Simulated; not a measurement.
Theory: DFT PBE, scalar-relativistic, plane waves, PAW. All cells share a 420 eV cutoff and Γ-centred k meshes spaced at most about 0.3 Å⁻¹ (about 0.25 or finer for metals, 2π included). No spin polarisation.

All energies are static (0 K, no zero-point motion).

Two forms of Ca4Si were relaxed alike.

A.

```yaml
crystal:
  lattice:
    - [-3.35171, 3.59743, 3.62851]
    - [3.35171, -3.59743, 3.62851]
    - [3.35171, 3.59743, -3.62851]
  atoms:
    - { symbol: Ca, position: [0.13420, 0.56566, 0.06087] }
    - { symbol: Ca, position: [0.49521, 0.43434, 0.56854] }
    - { symbol: Ca, position: [0.50479, 0.07334, 0.93914] }
    - { symbol: Ca, position: [0.86580, 0.92666, 0.43146] }
    - { symbol: Si, position: [0.00000, 0.00000, 0.00000] }
```

B.

```yaml
crystal:
  lattice:
    - [-3.53514, 3.53514, 3.53514]
    - [3.53514, -3.53514, 3.53514]
    - [3.53514, 3.53514, -3.53514]
  atoms:
    - { symbol: Ca, position: [0.50000, 0.50000, 0.50000] }
    - { symbol: Ca, position: [0.50000, 0.00000, 0.00000] }
    - { symbol: Ca, position: [0.00000, 0.00000, 0.50000] }
    - { symbol: Ca, position: [0.00000, 0.50000, 0.00000] }
    - { symbol: Si, position: [0.00000, 0.00000, 0.00000] }
```

Problem. Which would you expect to be lower, and how large is the difference?

Solution. A is lower, by 72 meV/atom. A has space group I222 (No. 23), 35.0 Å³/atom and no gap on its mesh; B has space group Im-3m (No. 229), 35.3 Å³/atom and no gap. In A, around Ca lie 2 Si at 3.12–3.14 Å and 7 Ca at 3.62–3.75 Å; Si has 8 Ca at 3.12–3.14 Å. In B, Ca is surrounded by 2 Si at 3.06 Å and 6 Ca at 3.54 Å; Si has 8 Ca at 3.06 Å. Origin: A, invented, then shaken at random and relaxed again; B, invented. Shaken at random and relaxed again, B falls into A, 72 meV/atom lower, so it is a saddle point or a shallow minimum.

Cells without such a test can be saddle points.
